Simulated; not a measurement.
# NbTe2 (CdI2 type): how the settings move a single-point run

Aim: see which settings change the result for NbTe2 (CdI2 type), by how much, and at what cost.

Computed with an electronic-structure code (reference: DFT, PBE, all-electron LAPW, scalar-relativistic, unless a step's input says otherwise).

## 1. The structure to begin with

It takes space group P-3m1 (No. 164, trigonal). Conventional cell: a = 3.683 Å, b = 3.683 Å, c = 7.395 Å, α = 90.00°, β = 90.00°, γ = 120.00°. Nb (site symmetry -3m) has 6 Te at 2.81 Å as nearest neighbours. Te (site symmetry 3m) is surrounded by 3 Nb at 2.81 Å.

Coordinates:

```cif
data_structure
_symmetry_space_group_name_H-M 'P-3m1'
_symmetry_Int_Tables_number 164
_cell_length_a 3.6829
_cell_length_b 3.6829
_cell_length_c 7.3952
_cell_angle_alpha 90.000
_cell_angle_beta 90.000
_cell_angle_gamma 120.000
_cell_volume 86.87
loop_
_atom_site_label
_atom_site_type_symbol
_atom_site_symmetry_multiplicity
_atom_site_Wyckoff_symbol
_atom_site_fract_x
_atom_site_fract_y
_atom_site_fract_z
_atom_site_occupancy
Nb1 Nb 1 a 0.00000 0.00000 0.00000 1
Te1 Te 2 d 0.33333 0.66667 0.24930 1
```

## 2. The reference run

Contents of input.yaml:

```yaml
crystal:
  lattice:
    - [3.6829017443, 0.0, 0.0]
    - [-1.8414508721, 3.1894864702, 0.0]
    - [0.0, 0.0, 7.3951801181]
  atoms:
    - { symbol: Nb, position: [0.0, 0.0, 0.0] }
    - { symbol: Te, position: [0.3333333333, 0.6666666667, 0.2493009721] }
    - { symbol: Te, position: [0.6666666667, 0.3333333333, 0.7506990279] }
kpoints:
  mp_grid: { grid: [12, 12, 7] }
  band_path:
    path:
      - [0.0, 0.0, 0.0]
      - [0.5, 0.0, 0.0]
      - [0.3333333333, 0.3333333333, 0.0]
      - [0.0, 0.0, 0.0]
      - [0.0, 0.0, 0.5]
      - [0.5, 0.0, 0.5]
      - [0.3333333333, 0.3333333333, 0.5]
      - [0.0, 0.0, 0.5]
      - [0.5, 0.0, 0.5]
    npoints: 14
scf:
  occupations: { method: fermi_dirac, width: 0.03 }
hamiltonian:
  xc: pbe
  pseudopotentials: { kind: all_electron, lapw: { basis_error: 0.001 } }
output:
  forces: true
  stress: true
  eigenvalues: true
  populations: true
  dos: { projected: true, de: 0.2, e_range: [-14, 8] }
```

Started as:

```sh
dft run input.yaml --threads 1 --pin off --max-ram 3072MiB --backend cpu --events-out ev --progress --plain --runs-dir out
```

## 3. Changed: mp_grid.grid [6, 6, 4], lower_state_search standard

Changes to input.yaml since step 2:

```diff
@@ -10,3 +10,3 @@
 kpoints:
-  mp_grid: { grid: [12, 12, 7] }
+  mp_grid: { grid: [6, 6, 4] }
   band_path:
@@ -25,2 +25,3 @@
   occupations: { method: fermi_dirac, width: 0.03 }
+  lower_state_search: standard
 hamiltonian:
@@ -33,2 +34 @@
   populations: true
-  dos: { projected: true, de: 0.2, e_range: [-14, 8] }
```

## 4. Variant: mixing.algorithm anderson, mixing.beta 0.9, n_extra_bands 16, dispersion d3bj

Changes to input.yaml since step 2:

```diff
@@ -25,2 +25,4 @@
   occupations: { method: fermi_dirac, width: 0.03 }
+  mixing: { algorithm: anderson, beta: 0.9 }
+  n_extra_bands: 16
 hamiltonian:
@@ -28,2 +30,3 @@
   pseudopotentials: { kind: all_electron, lapw: { basis_error: 0.001 } }
+  dispersion: d3bj
 output:
@@ -33,2 +36 @@
   populations: true
-  dos: { projected: true, de: 0.2, e_range: [-14, 8] }
```

Q: Predict the outcome of this session. Wanted: for each run, ending; energy change; pressure; gap; force.

As calculated:

```tsv
run	ending	energy change	pressure (GPa)	gap (eV)	force (eV/Å)	cycles	time
reference	converged	0	0.0	0.00	0.00	8	1.9 min
1: mp_grid.grid [6, 6, 4], lower_state_search standard	converged	-0.6 meV/atom	0.0	0.00	0.02	9	50 s
2: mixing.algorithm anderson, mixing.beta 0.9, n_extra_bands 16, dispersion d3bj	converged	-489.1 meV/atom (offset of the dispersion model)	-2.7	0.00	0.01	8	2.1 min
```

Times don't compare one to one where runs were asked for different outputs or read a saved state (see the inputs); cycles may leave out searches for a lower state.

Residual by cycle in the longest SCF loop of each run; runs are numbered as in the table. The quantity is the density residual dr2, in eV.

```tsv
cycle	reference	run 1	run 2
1	1.82	1.72	1.82
2	0.262	0.377	0.142
3	0.0673	0.0924	0.065
4	0.00781	0.00376	0.00404
5	4.8e-4	8.0e-5	0.00153
6	2.3e-5	1.6e-5	7.7e-6
7	4.3e-7	2.0e-6	7.1e-7
8	1.3e-8	1.6e-7	6.2e-9
9	-	1.6e-8	-
```

**Reading.** «mp_grid.grid [6, 6, 4], lower_state_search standard» moves the energy by -0.6 meV/atom. Of the variants the dearest is «mixing.algorithm anderson, mixing.beta 0.9, n_extra_bands 16, dispersion d3bj» (2.1 min), the cheapest «mp_grid.grid [6, 6, 4], lower_state_search standard» (50 s), on a shared host.

Run times: 3 timed runs behind this (inputs of 3 atoms) took 50 s to 2.1 min of wall time each, on one thread (processor not recorded). The program was a development build.
